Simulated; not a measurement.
Level of theory: DFT PBE, scalar-relativistic, plane waves, PAW. All cells share a 420 eV cutoff and Γ-centred k meshes spaced at most about 0.3 Å⁻¹ (about 0.25 or finer for metals, 2π included). No spin polarisation.

All energies are static (0 K, no zero-point motion).

Compare these two cells of CsSi4Sb2, each relaxed at this level.

A.

```
CELL_PARAMETERS angstrom
0.00000 4.69588 5.55041
3.82097 0.00000 5.55041
3.82097 4.69588 0.00000
ATOMIC_POSITIONS crystal
Cs 0.00000 0.00000 0.00000
Si 0.73206 0.48338 0.51662
Si 0.26794 0.51662 0.48338
Si 0.48338 0.73206 0.26794
Si 0.51662 0.26794 0.73206
Sb 0.75000 0.75000 0.75000
Sb 0.25000 0.25000 0.25000
```

B.

```
CELL_PARAMETERS angstrom
6.31558 0.00000 0.00000
0.00000 3.74196 0.00000
-0.88603 0.00000 7.51017
ATOMIC_POSITIONS crystal
Cs 0.00000 0.00000 0.50000
Si 0.34089 0.50000 0.88749
Si 0.65911 0.50000 0.11251
Si 0.44084 0.00000 0.20738
Si 0.55915 0.00000 0.79262
Sb 0.50000 0.50000 0.50000
Sb 0.00000 0.00000 0.00000
```

Question: Which form is favoured at zero pressure, and by what margin per atom?

Answer: A is lower, by 151 meV/atom. A has space group Fmmm (No. 69), 28.5 Å³/atom and no gap on its mesh; B has space group P2/m (No. 10), 25.4 Å³/atom and no gap. Counting Cs or Si atoms around Sb (for each partner element, those within 1.25 times its shortest distance or 1.15 times the sum of covalent radii, where it is the nearest in units of that sum or under 1.3; a plus sign parts groups by distance over the sum of covalent radii; a slash parts the counts of unlike sites), A has Sb 8 and B has Sb 2+6/4+6. A holds Si–Si units of three or more atoms (shortest 2.34 Å); B holds Si–Si chains (shortest 2.48 Å). The lower one is the more open, so pressure narrows the difference. Even the lower one lies +0.15 eV/atom against the reference forms of the elements (uncorrected), so neither is stable at this level. In A, Cs is surrounded by 4 Si at 3.73 Å, 8 Sb at 4.11 Å and 8 Si at 4.17 Å; around Si lie 2 Si at 2.34–2.39 Å, 2 Sb at 2.75 Å, 1 Si at 3.34 Å, 1 Cs at 3.73 Å, 1 Si at 3.94 Å and 2 Cs at 4.17 Å; Sb has 4 Si at 2.75 Å, 2 Sb at 3.82 Å and 4 Cs at 4.11 Å. In B, Cs is surrounded by 6 Sb at 3.67–3.78 Å, 2 Cs at 3.74 Å and 8 Si at 3.75–3.94 Å; Si on its first site has 3 Si at 2.48 Å, 3 Sb at 3.05–3.21 Å, 2 Si at 3.06 Å, 2 Si at 3.74 Å and 2 Cs at 3.90 Å; Sb on its first site has 4 Si at 2.89 Å, 2 Si at 3.21 Å, 4 Cs at 3.67 Å and 2 Sb at 3.74 Å; 2 more sites not described. Both come from invented guesses.

These runs have no spin–orbit coupling, which can matter for Sb. Cells relaxed within their symmetry can be saddle points.
